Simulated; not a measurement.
## P started on an O site next to an O vacancy in monoclinic HfO2, 95 atoms, charge 0

Method: DFT, PBEsol, PAW, plane waves.

Command:

```sh
dft run in.yaml --threads 8 --pin off --max-ram 118750MiB --runs-dir r --events-out ev --progress --plain --backend cuda --devices 0, --max-vram 170GiB
```

The input less its lattice and atoms (starting moments on atoms near the defect: 1 μB in all):

```yaml
crystal:
  symmetry: { detect: false }
kpoints:
  mp_grid: { grid: [1, 1, 1], shift: [0.25, 0.25, 0.25] }
hamiltonian:
  xc: pbesol
magnetization:
  spin_polarized: true
scf:
  occupations: { method: fermi_dirac, width: 0.01 }
relax:
  f_tol: 0.03
  max_steps: 80
  escape_saddle: false
  adjacent_minimum: "off"
output:
  forces: true
  eigenvalues: true
  populations: true
```

Start:

```
Hf O P
1.0
    10.19203    0.00000   -0.02812
     0.00000   10.35305    0.00000
    -1.73065    0.00000   10.39827
Hf O P
32 62 1
Cartesian
  1.2769 0.2377 1.1089
  0.3684 0.2119 6.2643
  1.1987 5.3888 1.0495
  0.3797 5.4133 6.2819
  6.3309 0.2142 1.0695
  5.4731 0.1982 6.2830
  6.3970 5.3959 1.0778
  5.4588 5.3620 6.2636
  3.4213 2.8176 1.4866
  2.5647 2.7948 6.6979
  3.4133 8.0296 1.5199
  2.5743 7.9782 6.7382
  8.5356 2.8093 1.4804
  7.5845 2.8137 6.6874
  8.5530 7.9461 1.5253
  7.6783 7.9900 6.7161
  3.0394 4.9692 4.1199
  2.1068 4.9611 9.3197
  3.0032 10.1380 4.1489
  2.1404 10.1206 9.2892
  8.1129 4.9611 4.0988
  7.2151 4.9644 9.3046
  8.1199 10.1227 4.0853
  7.2582 10.1172 9.2579
  0.8197 2.3733 3.6735
  -0.0693 2.3594 8.8166
  0.8257 7.5680 3.6645
  -0.0705 7.5388 8.8538
  5.9101 2.3992 3.6889
  5.0376 2.3390 8.8493
  5.9440 7.5239 3.6445
  5.0179 7.5412 8.8516
  0.0401 1.7411 1.8009
  -0.8258 1.7914 6.9560
  0.0234 6.9171 1.7440
  -0.7691 6.9087 6.9744
  5.1627 1.7657 1.7692
  4.2920 1.7228 6.9667
  5.1842 6.9030 1.7543
  4.2812 6.9541 6.9489
  4.5737 4.3404 0.8173
  4.5950 9.5015 0.8290
  3.7658 9.4838 6.0386
  9.7084 4.3398 0.7675
  8.8137 4.3255 5.9916
  9.6986 9.5417 0.7970
  8.8110 9.4902 6.0016
  4.1662 3.4010 3.4188
  3.3178 3.4731 8.5882
  4.1914 8.5872 3.4088
  3.3158 8.6148 8.6257
  9.2421 3.4437 3.4134
  8.3706 3.3933 8.5908
  9.2919 8.6012 3.4180
  8.4212 8.5934 8.5837
  -0.3654 0.8530 4.3688
  -1.2298 0.8149 9.5640
  -0.3525 5.9915 4.3709
  -1.2291 6.0600 9.5498
  4.7451 0.8379 4.3316
  3.8804 0.8603 9.5466
  4.7380 6.0410 4.3581
  3.8805 5.9743 9.5486
  1.8658 3.9406 2.4884
  1.0028 3.9190 7.6724
  1.8483 9.0779 2.4804
  0.9910 9.1047 7.7003
  6.9899 3.9360 2.4179
  6.0860 3.9061 7.6916
  6.9601 9.0831 2.4378
  6.1229 9.1031 7.6780
  2.8209 1.3484 0.1232
  1.9768 1.3497 5.2850
  2.7800 6.5431 0.0804
  1.9260 6.5098 5.2865
  7.9038 1.3003 0.0516
  7.0655 1.3260 5.3053
  7.8968 6.4931 0.0743
  7.0173 6.5084 5.2788
  2.3529 1.2698 2.7094
  1.5223 1.2186 7.8548
  2.3529 6.4125 2.7122
  1.5210 6.3979 7.8662
  7.4696 1.2599 2.6668
  6.6047 1.2254 7.8757
  7.4628 6.4076 2.7041
  6.5938 6.4143 7.8820
  0.5235 3.8078 10.2997
  1.4013 9.0058 5.1134
  0.5661 9.0289 10.3189
  6.5624 3.8520 5.0647
  5.6376 3.8417 10.2698
  6.5387 9.0174 5.0985
  5.6499 9.0106 10.2684
  3.7312 4.3636 5.9920
```

Steps:

```
 step  energy less the first (eV)  largest force component (eV/Å)
start                       0.000                           9.285
    1                      -4.150                           1.539
    2                      -5.458                           0.848
    3                      -5.829                           0.423
    4                      -6.099                           0.627
    5                      -6.188                           0.326
    6                      -6.217                           0.144
    7                      -6.225                           0.036
    8                      -6.225                           0.022
```

End:

```xyz
95
Lattice="10.1920 0.0000 -0.0281 0.0000 10.3531 0.0000 -1.7307 0.0000 10.3983" Properties=species:S:1:pos:R:3 pbc="T T T"
Hf    1.2443    0.2042    1.0692
Hf    0.3214    0.1834    6.2636
Hf    1.2508    5.3912    1.0489
Hf    0.4704    5.3913    6.2705
Hf    6.3276    0.2134    1.0569
Hf    5.5099    0.2079    6.2648
Hf    6.3238    5.3941    1.0495
Hf    5.5761    5.4473    6.2641
Hf    3.4491    2.8207    1.4824
Hf    2.5389    2.4969    6.9037
Hf    3.4333    7.9618    1.4841
Hf    2.5968    8.0102    6.6715
Hf    8.5251    2.8153    1.4910
Hf    7.6860    2.8192    6.6958
Hf    8.5273    7.9682    1.4740
Hf    7.6951    7.9769    6.6943
Hf    3.0702    5.0349    3.9971
Hf    2.1881    4.9013    9.2026
Hf    3.0250   10.1390    4.0875
Hf    2.1444   10.0748    9.3335
Hf    8.1417    4.9652    4.0895
Hf    7.2273    4.9523    9.2988
Hf    8.0759   10.1411    4.0711
Hf    7.2386   10.1164    9.2917
Hf    0.7878    2.3340    3.6253
Hf   -0.0993    2.3670    8.9124
Hf    0.7859    7.5874    3.6408
Hf   -0.0486    7.5167    8.8638
Hf    5.9039    2.3874    3.6623
Hf    5.0565    2.3472    8.9064
Hf    5.9261    7.5611    3.6412
Hf    5.0415    7.5513    8.8374
O     0.0722    1.7338    1.7632
O    -0.8191    1.7183    6.9789
O     0.0723    6.9238    1.7415
O    -0.7684    6.9003    6.9406
O     5.1873    1.7730    1.7281
O     4.3597    1.7532    6.9771
O     5.1965    6.9601    1.7158
O     4.4699    7.1457    6.8519
O     4.5693    4.3961    0.8292
O     4.5809    9.5290    0.8504
O     3.6862    9.6216    6.0463
O     9.6984    4.3288    0.8038
O     8.8856    4.3185    5.9850
O     9.6930    9.5029    0.8106
O     8.8058    9.5115    5.9836
O     4.1742    3.4369    3.4102
O     3.1753    3.1317    8.8801
O     4.1566    8.5843    3.4334
O     3.2722    8.5318    8.6421
O     9.2740    3.4187    3.3918
O     8.3545    3.3968    8.6269
O     9.2243    8.5916    3.4064
O     8.4145    8.5987    8.5900
O    -0.3834    0.8279    4.3469
O    -1.2369    0.8152    9.5865
O    -0.2997    5.9695    4.3353
O    -1.2248    5.9974    9.5564
O     4.7508    0.8513    4.3502
O     3.9300    0.7169    9.5162
O     4.8286    5.9716    4.2923
O     3.9236    5.9469    9.4724
O     1.8537    3.9239    2.5240
O     0.8773    3.8184    7.6932
O     1.8776    9.1000    2.4747
O     1.0090    9.0623    7.6634
O     6.9737    3.9320    2.4756
O     6.0896    3.9327    7.6844
O     6.9562    9.1056    2.4649
O     6.1305    9.1139    7.6832
O     2.8051    1.3249    0.1101
O     1.8669    1.4261    5.2791
O     2.8276    6.4930    0.0545
O     1.8927    6.6835    5.1833
O     7.9043    1.3341    0.0853
O     7.0386    1.3527    5.2751
O     7.9026    6.5026    0.0627
O     7.1039    6.5517    5.2419
O     2.3802    1.2482    2.6906
O     1.3958    1.1285    7.9567
O     2.3755    6.4564    2.6335
O     1.4862    6.4530    7.8869
O     7.4619    1.2584    2.6757
O     6.6204    1.2425    7.8815
O     7.4784    6.4256    2.6604
O     6.6473    6.4254    7.8680
O     0.5630    3.8355   10.2986
O     1.4300    9.1052    5.0581
O     0.5693    8.9928   10.2877
O     6.5458    3.8652    5.0874
O     5.6624    3.8301   10.2889
O     6.5154    9.0295    5.0716
O     5.6714    8.9976   10.2737
P     3.2266    4.7146    6.4448
```

The calculation finished and met its thresholds.

Time: 14 s of wall time on one NVIDIA GB200 with 8 processor threads, on a host shared with other runs; peak host memory 2.3 GiB.

Q: How much energy did the relaxation gain, and which atom moved most?

A: 6.23 eV in 8 steps, from a start with small random displacements; atom 95 (P) moved 0.76 Å, the median atom 0.05 Å (drift of the whole cell removed).

The moment started at 1 μB and ended at 1.0 μB; no other spin state is shown. The one k point has no symmetry partners, which can distort the end along one axis.
